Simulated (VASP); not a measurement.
# LaAs in VASP: how settings move the PBE single point

The PBE single point of LaAs in the zincblende structure, under -4.0 % strain along x alone is repeated with altered inputs. Which of them can be trusted? This is a trial cell built on a prototype, not taken from a measured structure, and it needn't be the compound's ground state.

Program: VASP 6.6.1. PAW datasets, plane waves. Computed, not measured; no magnetism was allowed, and the structure may never have been made.

**1. The cell**

The cell comes from an earlier relaxation with r2SCAN in another program, then strained, with the atoms relaxed again.

It is tetragonal, I-4m2 (No. 119); a = 4.809 Å, c = 6.528 Å in the conventional setting, 37.74 Å³ an atom. La has 4 As at 2.91 Å; As has 4 La at 2.91 Å.

As a file:

```xyz
2
Lattice="0.0000 3.4001 3.4001 3.2641 0.0000 3.4001 3.2641 3.4001 0.0000" Properties=species:S:1:pos:R:3 pbc="T T T"
La    0.0000    0.0000    0.0000
As    1.6321    1.7001    1.7001
```

**2. Baseline**

Input file INCAR:

```
ENCUT = 520.000000
SIGMA = 0.020000
EDIFF = 1.00e-07
GGA = PE
PREC = Accurate
IBRION = -1
ISIF = 2
ISMEAR = -1
NBANDS = 15
NELM = 120
NSW = 0
LASPH = .TRUE.
LCHARG = .FALSE.
LWAVE = .FALSE.
LREAL = .FALSE.
```

Input file KPOINTS:

```
KPOINTS created by Atomic Simulation Environment
0
Gamma
6 6 6
0 0 0
```

Input file POSCAR:

```
La As
 1.0000000000000000
     0.0000000000000000    3.4001315603000002    3.4001315603000002
     3.2641262978999999    0.0000000000000000    3.4001315603000002
     3.2641262978999999    3.4001315603000002    0.0000000000000000
 La  As
   1   1
Cartesian
  0.0000000000000000  0.0000000000000000  0.0000000000000000
  1.6320631489499999  1.7000657801500001  1.7000657801500001
```

A file KPOINTS_OPT adds named points for the levels; it doesn't enter the self-consistent loop.

Potentials: the recommended PBE PAW datasets, 16 valence electrons.

On the command line:

```bash
> mpirun -np 1 vasp_std
```

The closing lines of the self-consistent loop in OSZICAR:

```text
DAV:  14    -0.117081927964E+02    0.10779E-06   -0.24261E-06  1458   0.111E-02    0.818E-04
DAV:  15    -0.117081929473E+02   -0.15092E-06   -0.18623E-07  1235   0.265E-03    0.279E-04
DAV:  16    -0.117081929432E+02    0.41234E-08   -0.15384E-08   891   0.105E-03
   1 F= -.11708193E+02 E0= -.11708193E+02  d E =-.226250E-11
```

Wall time 39 s (1 MPI rank of Intel Xeon Platinum 8488C, shared host); peak memory 0.23 GiB.

Values of the reference: energy (σ→0) -11.7082 eV, pressure 1.97 GPa, gap on the mesh 1.33 eV.

**3. Altered input 1**

Input file INCAR:

```
ENCUT = 520.000000
SIGMA = 0.020000
EDIFF = 1.00e-07
GGA = PE
IBRION = -1
ISIF = 2
ISMEAR = -1
NBANDS = 15
NSW = 0
LASPH = .TRUE.
LCHARG = .FALSE.
LWAVE = .FALSE.
LREAL = .FALSE.
PREC = Medium
NELM = 59
```

KPOINTS is that of step 2.

POSCAR is that of step 2.

On the command line:

```bash
> mpirun -np 1 vasp_std
```

Standard output, without the iteration lines:

```text
POSCAR found type information on POSCAR LaAs
 POSCAR found :  2 types and       2 ions
 LDA part: xc-table for (Slater+PW92), standard interpolation
 POSCAR, INCAR and KPOINTS ok, starting setup
 FFT: planning ... GRIDC
 FFT: planning ... GRID_SOFT
 FFT: planning ... GRID
 WAVECAR not read
 entering main loop
```

OSZICAR:

```text
N       E                     dE             d eps       ncg     rms          rms(c)
DAV:   1     0.140480795603E+03    0.14048E+03   -0.54770E+03   900   0.122E+03
DAV:   2     0.408765109192E+01   -0.13639E+03   -0.12574E+03  1167   0.189E+02
DAV:   3    -0.115115950519E+02   -0.15599E+02   -0.15358E+02  1244   0.102E+02
DAV:   4    -0.123604914466E+02   -0.84890E+00   -0.84587E+00  1734   0.188E+01
DAV:   5    -0.123828655735E+02   -0.22374E-01   -0.22366E-01  1151   0.297E+00    0.398E+00
DAV:   6    -0.117554160625E+02    0.62745E+00   -0.17113E+00  1425   0.524E+00    0.226E+00
DAV:   7    -0.116943260086E+02    0.61090E-01   -0.34587E-01  1553   0.290E+00    0.107E+00
DAV:   8    -0.117065958385E+02   -0.12270E-01   -0.66712E-02  1624   0.226E+00    0.314E-01
DAV:   9    -0.117082264863E+02   -0.16306E-02   -0.18798E-02  1754   0.126E+00    0.136E-01
DAV:  10    -0.117079195921E+02    0.30689E-03   -0.33706E-03  1224   0.322E-01    0.695E-02
DAV:  11    -0.117080916743E+02   -0.17208E-03   -0.37901E-04  1344   0.122E-01    0.103E-02
DAV:  12    -0.117081008394E+02   -0.91652E-05   -0.31141E-05  1437   0.509E-02    0.597E-03
DAV:  13    -0.117081046137E+02   -0.37743E-05   -0.16922E-05  1527   0.245E-02    0.264E-03
DAV:  14    -0.117081045414E+02    0.72334E-07   -0.24402E-06  1454   0.119E-02    0.801E-04
DAV:  15    -0.117081046867E+02   -0.14531E-06   -0.17115E-07  1211   0.278E-03    0.286E-04
DAV:  16    -0.117081046792E+02    0.74724E-08   -0.17600E-08   870   0.134E-03
   1 F= -.11708105E+02 E0= -.11708105E+02  d E =-.218286E-11
```

Parts of OUTCAR:

```text
k-points           NKPTS =     30   k-points in BZ     NKDIM =     30   number of bands    NBANDS=     15

   NELECT =      16.0000    total number of electrons

   dimension x,y,z NGX =    28 NGY =   28 NGZ =   28
   dimension x,y,z NGXF=    40 NGYF=   40 NGZF=   40

  energy-cutoff  :      520.00
  volume of cell :       75.47
      direct lattice vectors                 reciprocal lattice vectors
     0.000000000  3.400131560  3.400131560    -0.153180347  0.147053133  0.147053133
     3.264126298  0.000000000  3.400131560     0.153180347 -0.147053133  0.147053133
     3.264126298  3.400131560  0.000000000     0.153180347  0.147053133 -0.147053133

 k-points in reciprocal lattice and weights: KPOINTS created by Atomic Simulation Env
   0.00000000  0.00000000  0.00000000       0.005
   0.16666667  0.00000000  0.00000000       0.037
   0.33333333  0.00000000  0.00000000       0.037
   0.50000000  0.00000000  0.00000000       0.019
   0.16666667  0.16666667  0.00000000       0.019
   0.33333333  0.16666667  0.00000000       0.074
   0.50000000  0.16666667  0.00000000       0.074
  -0.33333333  0.16666667  0.00000000       0.074
[... 22 more k-points ...]

 E-fermi :   4.0474

 k-point     1 :       0.0000    0.0000    0.0000
  band No.  band energies     occupation
      1     -28.4787      2.00000
      2     -12.1632      2.00000
      3     -12.1626      2.00000
      4     -12.1626      2.00000
      5      -5.5592      2.00000
      6       2.2734      2.00000
      7       2.2734      2.00000
      8       2.3225      2.00000
      9       5.1201      0.00000
     10       6.2438      0.00000
     11       6.2438      0.00000
     12       6.2760      0.00000
     13       6.3409      0.00000
     14       6.4198      0.00000
     15       6.4198      0.00000

 k-point     2 :       0.1667    0.0000    0.0000
  band No.  band energies     occupation
      1     -28.4752      2.00000
      2     -12.2436      2.00000
      3     -12.1728      2.00000
      4     -12.1706      2.00000
      5      -5.4126      2.00000
      6       2.1070      2.00000
      7       2.3783      2.00000
      8       2.4288      2.00000
      9       5.5738      0.00000
     10       6.0546      0.00000
     11       6.1629      0.00000
     12       6.2399      0.00000
     13       6.3546      0.00000
     14       6.3759      0.00000
     15       6.4241      0.00000

 k-point     3 :       0.3333    0.0000    0.0000
  band No.  band energies     occupation
      1     -28.4682      2.00000
      2     -12.3965      2.00000
      3     -12.1932      2.00000
      4     -12.1856      2.00000
      5      -5.1434      2.00000
      6       2.1229      2.00000
      7       2.5557      2.00000
      8       2.6481      2.00000
      9       5.8900      0.00000
     10       6.0321      0.00000
     11       6.0925      0.00000
     12       6.2050      0.00000
     13       6.3677      0.00000
     14       6.3740      0.00000
     15       6.4272      0.00000

[... the tables of k-points 4 to 30 left out ...]

  Total        0.8944769      0.9459566      0.9459566      0.0000000      0.0000000      0.0000000
  in kB       18.9885286     20.0813727     20.0813727      0.0000000      0.0000000      0.0000000
  external PRESSURE =      19.7170914 kB  Pullay stress =       0.0000000 kB

 POSITION                                       TOTAL-FORCE (eV/Angst)
 -----------------------------------------------------------------------------------
      0.00000      0.00000      0.00000         0.000000      0.000000      0.000000
      1.63206      1.70007      1.70007         0.000000     -0.000000     -0.000000
 -----------------------------------------------------------------------------------
    total drift:                                0.000001     -0.000001     -0.000000

  FREE ENERGIE OF THE ION-ELECTRON SYSTEM (eV)
  ---------------------------------------------------
  free  energy   TOTEN  =       -11.7081046792 eV

  energy  without entropy=      -11.7081046792  energy(sigma->0) =      -11.70810468
```

Wall time 28 s (1 MPI rank of Intel Xeon Platinum 8488C, shared host); peak memory 0.17 GiB.

Changed: PREC = Medium, NELM = 59. The run ends normally. Against the reference the energy moves by less than 0.1 meV/atom.

**4. Altered input 2**

Input file INCAR:

```
ENCUT = 520.000000
EDIFF = 1.00e-07
GGA = PE
PREC = Accurate
IBRION = -1
ISIF = 2
NBANDS = 15
NSW = 0
LASPH = .TRUE.
LCHARG = .FALSE.
LWAVE = .FALSE.
LREAL = .FALSE.
ISMEAR = -4
SIGMA = 0.1
NELMIN = 8
NELM = 58
```

KPOINTS is that of step 2.

POSCAR is that of step 2.

On the command line:

```bash
> mpirun -np 1 vasp_std
```

Printed to the terminal (iteration lines stand in OSZICAR):

```text
POSCAR found type information on POSCAR LaAs
 POSCAR found :  2 types and       2 ions
 LDA part: xc-table for (Slater+PW92), standard interpolation
 POSCAR, INCAR and KPOINTS ok, starting setup
 FFT: planning ... GRIDC
 FFT: planning ... GRID_SOFT
 FFT: planning ... GRID
 WAVECAR not read
 entering main loop
```

OSZICAR:

```text
N       E                     dE             d eps       ncg     rms          rms(c)
DAV:   1     0.140539529035E+03    0.14054E+03   -0.54769E+03   900   0.122E+03
DAV:   2     0.408770598024E+01   -0.13645E+03   -0.12557E+03  1167   0.189E+02
DAV:   3    -0.115114968746E+02   -0.15599E+02   -0.15358E+02  1244   0.102E+02
DAV:   4    -0.123604075814E+02   -0.84891E+00   -0.84589E+00  1734   0.188E+01
DAV:   5    -0.123827821308E+02   -0.22375E-01   -0.22366E-01  1151   0.297E+00    0.398E+00
DAV:   6    -0.117552828145E+02    0.62750E+00   -0.17113E+00  1425   0.524E+00    0.226E+00
DAV:   7    -0.116943005454E+02    0.60982E-01   -0.34616E-01  1553   0.291E+00    0.107E+00
DAV:   8    -0.117068082001E+02   -0.12508E-01   -0.67194E-02  1616   0.227E+00    0.316E-01
DAV:   9    -0.117083297011E+02   -0.15215E-02   -0.18998E-02  1754   0.129E+00    0.136E-01
DAV:  10    -0.117080020046E+02    0.32770E-03   -0.34595E-03  1224   0.333E-01    0.697E-02
DAV:  11    -0.117081785901E+02   -0.17659E-03   -0.37567E-04  1351   0.122E-01    0.107E-02
DAV:  12    -0.117081888946E+02   -0.10304E-04   -0.31778E-05  1430   0.534E-02    0.601E-03
DAV:  13    -0.117081929042E+02   -0.40096E-05   -0.15851E-05  1429   0.219E-02    0.250E-03
DAV:  14    -0.117081927964E+02    0.10780E-06   -0.24261E-06  1458   0.111E-02    0.818E-04
DAV:  15    -0.117081929473E+02   -0.15089E-06   -0.18623E-07  1235   0.265E-03    0.279E-04
DAV:  16    -0.117081929432E+02    0.40707E-08   -0.15380E-08   891   0.105E-03
   1 F= -.11708193E+02 E0= -.11708193E+02  d E =0.000000E+00
```

OUTCAR, selected sections:

```text
k-points           NKPTS =     30   k-points in BZ     NKDIM =     30   number of bands    NBANDS=     15

   NELECT =      16.0000    total number of electrons

   dimension x,y,z NGX =    36 NGY =   36 NGZ =   36
   dimension x,y,z NGXF=    72 NGYF=   72 NGZF=   72

  energy-cutoff  :      520.00
  volume of cell :       75.47
      direct lattice vectors                 reciprocal lattice vectors
     0.000000000  3.400131560  3.400131560    -0.153180347  0.147053133  0.147053133
     3.264126298  0.000000000  3.400131560     0.153180347 -0.147053133  0.147053133
     3.264126298  3.400131560  0.000000000     0.153180347  0.147053133 -0.147053133

 k-points in reciprocal lattice and weights: KPOINTS created by Atomic Simulation Env
   0.00000000  0.00000000  0.00000000       0.005
   0.16666667  0.00000000  0.00000000       0.037
   0.33333333  0.00000000  0.00000000       0.037
   0.50000000  0.00000000  0.00000000       0.019
   0.16666667  0.16666667  0.00000000       0.019
   0.33333333  0.16666667  0.00000000       0.074
   0.50000000  0.16666667  0.00000000       0.074
  -0.33333333  0.16666667  0.00000000       0.074
[... 22 more k-points ...]

 E-fermi :   3.6736

 k-point     1 :       0.0000    0.0000    0.0000
  band No.  band energies     occupation
      1     -28.4789      2.00000
      2     -12.1626      2.00000
      3     -12.1620      2.00000
      4     -12.1620      2.00000
      5      -5.5593      2.00000
      6       2.2734      2.00000
      7       2.2734      2.00000
      8       2.3225      2.00000
      9       5.1196      0.00000
     10       6.2429      0.00000
     11       6.2429      0.00000
     12       6.2751      0.00000
     13       6.3410      0.00000
     14       6.4189      0.00000
     15       6.4189      0.00000

 k-point     2 :       0.1667    0.0000    0.0000
  band No.  band energies     occupation
      1     -28.4754      2.00000
      2     -12.2430      2.00000
      3     -12.1722      2.00000
      4     -12.1699      2.00000
      5      -5.4127      2.00000
      6       2.1070      2.00000
      7       2.3783      2.00000
      8       2.4288      2.00000
      9       5.5732      0.00000
     10       6.0543      0.00000
     11       6.1624      0.00000
     12       6.2391      0.00000
     13       6.3538      0.00000
     14       6.3750      0.00000
     15       6.4231      0.00000

 k-point     3 :       0.3333    0.0000    0.0000
  band No.  band energies     occupation
      1     -28.4684      2.00000
      2     -12.3959      2.00000
      3     -12.1925      2.00000
      4     -12.1850      2.00000
      5      -5.1435      2.00000
      6       2.1228      2.00000
      7       2.5557      2.00000
      8       2.6481      2.00000
      9       5.8893      0.00000
     10       6.0316      0.00000
     11       6.0920      0.00000
     12       6.2041      0.00000
     13       6.3668      0.00000
     14       6.3731      0.00000
     15       6.4263      0.00000

[... the tables of k-points 4 to 30 left out ...]

  Total        0.8926813      0.9455485      0.9455485      0.0000000      0.0000000     -0.0000000
  in kB       18.9504106     20.0727098     20.0727098      0.0000000      0.0000000     -0.0000000
  external PRESSURE =      19.6986101 kB  Pullay stress =       0.0000000 kB

 POSITION                                       TOTAL-FORCE (eV/Angst)
 -----------------------------------------------------------------------------------
      0.00000      0.00000      0.00000         0.000000     -0.000000     -0.000000
      1.63206      1.70007      1.70007         0.000000      0.000000      0.000000
 -----------------------------------------------------------------------------------
    total drift:                                0.000000      0.000000      0.000000

  FREE ENERGIE OF THE ION-ELECTRON SYSTEM (eV)
  ---------------------------------------------------
  free  energy   TOTEN  =       -11.7081929432 eV

  energy  without entropy=      -11.7081929432  energy(sigma->0) =      -11.70819294
```

Wall time 46 s (1 MPI rank of Intel Xeon Platinum 8488C, shared host); peak memory 0.21 GiB.

Changed: ISMEAR = -4, SIGMA = 0.1, NELMIN = 8, NELM = 58. VASP runs to the end. Against the reference the energy moves by less than 0.1 meV/atom.

**5. Altered input 3**

Input file INCAR:

```
ENCUT = 520.000000
EDIFF = 1.00e-07
GGA = PE
PREC = Accurate
IBRION = -1
ISIF = 2
NBANDS = 15
NELM = 120
NSW = 0
LASPH = .TRUE.
LCHARG = .FALSE.
LWAVE = .FALSE.
LREAL = .FALSE.
ISMEAR = -5
SIGMA = 0.5
```

KPOINTS is that of step 2.

POSCAR is that of step 2.

On the command line:

```bash
> mpirun -np 1 vasp_std
```

Printed to the terminal (iteration lines stand in OSZICAR):

```text
POSCAR found type information on POSCAR LaAs
 POSCAR found :  2 types and       2 ions
 LDA part: xc-table for (Slater+PW92), standard interpolation
 POSCAR, INCAR and KPOINTS ok, starting setup
 FFT: planning ... GRIDC
 FFT: planning ... GRID_SOFT
 FFT: planning ... GRID
 WAVECAR not read
 entering main loop
```

OSZICAR:

```text
N       E                     dE             d eps       ncg     rms          rms(c)
DAV:   1     0.140485514152E+03    0.14049E+03   -0.54769E+03   900   0.122E+03
DAV:   2     0.408770598024E+01   -0.13640E+03   -0.12551E+03  1167   0.189E+02
DAV:   3    -0.115114968746E+02   -0.15599E+02   -0.15358E+02  1244   0.102E+02
DAV:   4    -0.123604075814E+02   -0.84891E+00   -0.84589E+00  1734   0.188E+01
DAV:   5    -0.123827821308E+02   -0.22375E-01   -0.22366E-01  1151   0.297E+00    0.398E+00
DAV:   6    -0.117552828145E+02    0.62750E+00   -0.17113E+00  1425   0.524E+00    0.226E+00
DAV:   7    -0.116943005454E+02    0.60982E-01   -0.34616E-01  1553   0.291E+00    0.107E+00
DAV:   8    -0.117068082001E+02   -0.12508E-01   -0.67194E-02  1616   0.227E+00    0.316E-01
DAV:   9    -0.117083297011E+02   -0.15215E-02   -0.18998E-02  1754   0.129E+00    0.136E-01
DAV:  10    -0.117080020046E+02    0.32770E-03   -0.34595E-03  1224   0.333E-01    0.697E-02
DAV:  11    -0.117081785901E+02   -0.17659E-03   -0.37567E-04  1351   0.122E-01    0.107E-02
DAV:  12    -0.117081888946E+02   -0.10304E-04   -0.31778E-05  1430   0.534E-02    0.601E-03
DAV:  13    -0.117081929042E+02   -0.40096E-05   -0.15851E-05  1429   0.219E-02    0.250E-03
DAV:  14    -0.117081927964E+02    0.10780E-06   -0.24261E-06  1458   0.111E-02    0.818E-04
DAV:  15    -0.117081929473E+02   -0.15089E-06   -0.18623E-07  1235   0.265E-03    0.279E-04
DAV:  16    -0.117081929432E+02    0.40707E-08   -0.15380E-08   891   0.105E-03
   1 F= -.11708193E+02 E0= -.11708193E+02  d E =0.000000E+00
```

Parts of OUTCAR:

```text
k-points           NKPTS =     30   k-points in BZ     NKDIM =     30   number of bands    NBANDS=     15

   NELECT =      16.0000    total number of electrons

   dimension x,y,z NGX =    36 NGY =   36 NGZ =   36
   dimension x,y,z NGXF=    72 NGYF=   72 NGZF=   72

  energy-cutoff  :      520.00
  volume of cell :       75.47
      direct lattice vectors                 reciprocal lattice vectors
     0.000000000  3.400131560  3.400131560    -0.153180347  0.147053133  0.147053133
     3.264126298  0.000000000  3.400131560     0.153180347 -0.147053133  0.147053133
     3.264126298  3.400131560  0.000000000     0.153180347  0.147053133 -0.147053133

 k-points in reciprocal lattice and weights: KPOINTS created by Atomic Simulation Env
   0.00000000  0.00000000  0.00000000       0.005
   0.16666667  0.00000000  0.00000000       0.037
   0.33333333  0.00000000  0.00000000       0.037
   0.50000000  0.00000000  0.00000000       0.019
   0.16666667  0.16666667  0.00000000       0.019
   0.33333333  0.16666667  0.00000000       0.074
   0.50000000  0.16666667  0.00000000       0.074
  -0.33333333  0.16666667  0.00000000       0.074
[... 22 more k-points ...]

 E-fermi :   3.6144

 k-point     1 :       0.0000    0.0000    0.0000
  band No.  band energies     occupation
      1     -28.4789      2.00000
      2     -12.1626      2.00000
      3     -12.1620      2.00000
      4     -12.1620      2.00000
      5      -5.5593      2.00000
      6       2.2734      2.00000
      7       2.2734      2.00000
      8       2.3225      2.00000
      9       5.1196      0.00000
     10       6.2429      0.00000
     11       6.2429      0.00000
     12       6.2751      0.00000
     13       6.3410      0.00000
     14       6.4189      0.00000
     15       6.4189      0.00000

 k-point     2 :       0.1667    0.0000    0.0000
  band No.  band energies     occupation
      1     -28.4754      2.00000
      2     -12.2430      2.00000
      3     -12.1722      2.00000
      4     -12.1699      2.00000
      5      -5.4127      2.00000
      6       2.1070      2.00000
      7       2.3783      2.00000
      8       2.4288      2.00000
      9       5.5732      0.00000
     10       6.0543      0.00000
     11       6.1624      0.00000
     12       6.2391      0.00000
     13       6.3538      0.00000
     14       6.3750      0.00000
     15       6.4231      0.00000

 k-point     3 :       0.3333    0.0000    0.0000
  band No.  band energies     occupation
      1     -28.4684      2.00000
      2     -12.3959      2.00000
      3     -12.1925      2.00000
      4     -12.1850      2.00000
      5      -5.1435      2.00000
      6       2.1228      2.00000
      7       2.5557      2.00000
      8       2.6481      2.00000
      9       5.8893      0.00000
     10       6.0316      0.00000
     11       6.0920      0.00000
     12       6.2041      0.00000
     13       6.3668      0.00000
     14       6.3731      0.00000
     15       6.4263      0.00000

[... the tables of k-points 4 to 30 left out ...]

  Total        0.8926813      0.9455485      0.9455485      0.0000000      0.0000000     -0.0000000
  in kB       18.9504106     20.0727098     20.0727098      0.0000000      0.0000000     -0.0000000
  external PRESSURE =      19.6986101 kB  Pullay stress =       0.0000000 kB

 POSITION                                       TOTAL-FORCE (eV/Angst)
 -----------------------------------------------------------------------------------
      0.00000      0.00000      0.00000         0.000000     -0.000000     -0.000000
      1.63206      1.70007      1.70007         0.000000      0.000000      0.000000
 -----------------------------------------------------------------------------------
    total drift:                                0.000000      0.000000      0.000000

  FREE ENERGIE OF THE ION-ELECTRON SYSTEM (eV)
  ---------------------------------------------------
  free  energy   TOTEN  =       -11.7081929432 eV

  energy  without entropy=      -11.7081929432  energy(sigma->0) =      -11.70819294
```

Run time: 48 s. Hardware: 1 MPI rank of Intel Xeon Platinum 8488C, shared host; peak memory 0.23 GiB.

Changed: ISMEAR = -5, SIGMA = 0.5. The run ends normally. Against the reference the energy moves by less than 0.1 meV/atom.

**6. Side by side**

| run | changed | ending | energy change (meV/atom) | pressure (GPa) | gap on the mesh (eV; negative: overlap) | electronic steps | time | usable |
| --- | --- | --- | --- | --- | --- | --- | --- | --- |
| ref. | – | converged | 0 | 2.0 | 1.33 | 16 | 39 s | yes |
| 1 | PREC = Medium, NELM = 59 | converged | 0.0 | 2.0 | 1.33 | 16 | 28 s | yes |
| 2 | ISMEAR = -4, SIGMA = 0.1, NELMIN = 8, NELM = 58 | converged | 0.0 | 2.0 | 1.33 | 16 | 46 s | yes |
| 3 | ISMEAR = -5, SIGMA = 0.5 | converged | 0.0 | 2.0 | 1.33 | 16 | 48 s | yes |

What this shows: Of 3 altered inputs, 3 gave usable results.

Spin-orbit coupling is left out, though the cell holds La; it can move the gap.
